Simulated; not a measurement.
# CeO2 with scf.algorithm changed

Level of theory: PBE+U (Ce 4.5 eV, O 5 eV), no spin polarisation, scalar-relativistic; plane waves to 420 eV (PAW set soft_2), k-mesh 2×2×2. These are the settings of the reference run.

Cell:

```
cell
1.0
     0.0000    5.4878   -5.4878
     5.4878    5.4878    0.0000
     5.4878    0.0000   -5.4878
Ce O
8 16
Direct
  0.5000 0.0000 0.5000
  0.5000 0.5000 0.5000
  0.0000 0.0000 0.5000
  0.0000 0.5000 0.5000
  0.5000 0.0000 0.0000
  0.5000 0.5000 0.0000
  0.0000 0.0000 0.0000
  0.0000 0.5000 0.0000
  0.3750 0.3750 0.3750
  0.3750 0.8750 0.3750
  0.8750 0.3750 0.3750
  0.8750 0.8750 0.3750
  0.3750 0.3750 0.8750
  0.3750 0.8750 0.8750
  0.8750 0.3750 0.8750
  0.8750 0.8750 0.8750
  0.1250 0.1250 0.1250
  0.1250 0.6250 0.1250
  0.6250 0.1250 0.1250
  0.6250 0.6250 0.1250
  0.1250 0.1250 0.6250
  0.1250 0.6250 0.6250
  0.6250 0.1250 0.6250
  0.6250 0.6250 0.6250
```

The reference run of this cell is solved again as a single point with these keys changed:

| key | reference run | changed run |
| --- | --- | --- |
| scf.algorithm | not typed | density_mixing |

Problem. How does the changed run end?

Solution. 

| quantity | reference run | changed run |
| --- | --- | --- |
| energy, changed less reference (meV an atom) | 0 | 0.0 |
| pressure (GPa) | 0.0 | 0.0 |
| largest force (eV/Å) | 0.00 | 0.00 |
| gap on the mesh (eV) | 2.34 | 2.34 |

The results hardly move, so this setting matters little here, or the typed value is the one that the program takes anyway. It took 15 iterations.

Caveats: a single point, atoms not relaxed again; semilocal functionals make gaps too small and can close them.

Cost: 5 timed runs behind this took 3.8 to 14 s of wall time each (median 12 s), on 8 threads of Arm Neoverse N1. For example: PBE+U cell relaxation (3 atoms), 7.2 s; PBE+U single point (24 atoms), 12 s; PBE phonon run, 14 s. Launch command: `dft run input.yaml --threads 8 --pin off --max-ram 14336MiB --backend cpu --events-out ev --progress --plain --runs-dir out`. Each time covers all that its run computed. The hosts were shared, so the times are rough. The program was a development build.
